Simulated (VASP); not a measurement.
A run of VASP 6.6.1 is set up as follows.

File INCAR:

```
SYSTEM = VN
PREC     = Accurate       ! precision mode
ENCUT    = 520            ! plane-wave cutoff, eV
EDIFF    = 1E-6           ! SCF threshold, eV
ISMEAR   = 1              ! smearing method
SIGMA    = 0.1            ! smearing width, eV
LREAL    = .False.        ! projectors in reciprocal space
LASPH    = .True.         ! aspherical terms in the spheres
NELM     = 120            ! most SCF steps
ALGO     = Fast           ! electronic algorithm
ISIF     = 2              ! what is computed and relaxed
LWAVE    = .False.        ! write WAVECAR
LCHARG   = .False.        ! write CHGCAR
LDIPOL   = .True.       
IDIPOL   = 3            
DIPOL    = 0.5 0.5 0.500
IBRION   = 2              ! ionic algorithm
NSW      = 90             ! ionic steps
EDIFFG   = -0.01          ! ionic threshold
KPAR     = 4
```

Contents of KPOINTS:

```
Automatic mesh
0
Gamma
  13 13 1
  0 0 0
```

File POSCAR:

```
VN
1.0
    2.8614914700      0.0000000000      0.0000000000
    0.0000000000      2.8614914700      0.0000000000
    0.0000000000      0.0000000000     24.1169000000
V N
6 6
Direct
    0.0000000000      0.0000000000      0.2902528900
    0.5000000000      0.5000000000      0.3741517400
    0.0000000000      0.0000000000      0.4580505800
    0.5000000000      0.5000000000      0.5419494200
    0.0000000000      0.0000000000      0.6258482600
    0.5000000000      0.5000000000      0.7097471100
    0.5000000000      0.5000000000      0.2902528900
    0.0000000000      0.0000000000      0.3741517400
    0.5000000000      0.5000000000      0.4580505800
    0.0000000000      0.0000000000      0.5419494200
    0.5000000000      0.5000000000      0.6258482600
    0.0000000000      0.0000000000      0.7097471100
```

Potentials or basis: VASP PAW LDA potentials, release 64 (V_sv, N).

The run is started by

```sh
$ cat potpaw_LDA.64/V_sv/POTCAR potpaw_LDA.64/N/POTCAR > POTCAR
$ mpirun -np 4 vasp_std > vasp.out
```

Problem. Estimate the energy gained by relaxing.

Solution. 58.0 meV/atom.

Problem. Predict the band gap on the k mesh.

Solution. None (metal or under the smearing width).

Final structure:
```cif
data_structure
_symmetry_space_group_name_H-M 'P 1'
_symmetry_Int_Tables_number 1
_cell_length_a 2.8615
_cell_length_b 2.8615
_cell_length_c 24.1169
_cell_angle_alpha 90.000
_cell_angle_beta 90.000
_cell_angle_gamma 90.000
_cell_volume 197.47
loop_
_atom_site_label
_atom_site_type_symbol
_atom_site_fract_x
_atom_site_fract_y
_atom_site_fract_z
_atom_site_occupancy
V1 V 0.00000 0.00000 0.29509 1
V2 V 0.50000 0.50000 0.37096 1
V3 V 0.00000 0.00000 0.46133 1
V4 V 0.50000 0.50000 0.53867 1
V5 V 0.00000 0.00000 0.62904 1
V6 V 0.50000 0.50000 0.70491 1
N1 N 0.50000 0.50000 0.28439 1
N2 N 0.00000 0.00000 0.37390 1
N3 N 0.50000 0.50000 0.45616 1
N4 N 0.00000 0.00000 0.54384 1
N5 N 0.50000 0.50000 0.62610 1
N6 N 0.00000 0.00000 0.71561 1
```

Caveat: the run has no spin polarisation. With open d or f shells a metallic result of LDA can be an artefact of self-interaction; +U or a hybrid may open a gap.

Timing: the LDA relaxation behind this (12 atoms in its input) needed 15 min of wall time on 4 MPI ranks of Intel Xeon Platinum 8488C (Sapphire Rapids). The host was shared with other jobs, which can slow a run.
